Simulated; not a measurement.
# Structure optimisation: rhodium, hcp

These are results of DFT, PBEsol, plane waves (420 eV) with PAW, scalar-relativistic, not measurements. (PAW data from PBE, frozen cores regenerated.)

k-point mesh 13×13×7, Fermi-Dirac smearing 0.1 eV, no spin polarisation. Cell and atoms relax.

Starting structure:

```yaml
crystal:
  lattice:
    - [2.6891940459, 0.0, 0.0]
    - [-1.3445970229, 2.3289103594, 0.0]
    - [0.0, 0.0, 4.3914538769]
  atoms:
    - { symbol: Rh, position: [0.3333333333, 0.6666666667, 0.25] }
    - { symbol: Rh, position: [0.6666666667, 0.3333333333, 0.75] }
hamiltonian:
  xc: pbesol
  pseudopotentials:
    kind: paw
    paw:
      Rh: "pseudopotentials/Rh.paw"
basis:
  ecutwfc: 420
  fft_grid_basis: typed
kpoints:
  mp_grid: { grid: [13, 13, 7], shift: [0, 0, 0] }
magnetization:
  spin_polarized: false
scf:
  occupations: { method: fermi_dirac, width: 0.1 }
relax:
  max_steps: 60
  f_tol: 0.01
  cell: {}
output:
  write_density: true
  write_potential: true
  elf: true
  volumetric_format: npy
```

**Question.** What cell does the relaxation end in?

**Answer.** P6_3/mmc with a = 2.689 Å, c = 4.337 Å (c/a = 1.613); 13.58 Å³ per atom against 13.75 at the start (-1.3 %).

**Question.** How much energy does the relaxation gain?

**Answer.** 3.2 meV per atom.

Run time: the PBEsol relaxation behind this (2 atoms in its input) took 7.6 s of wall time on 2 threads of Arm Neoverse V1. The host was shared, and the program was a development build.
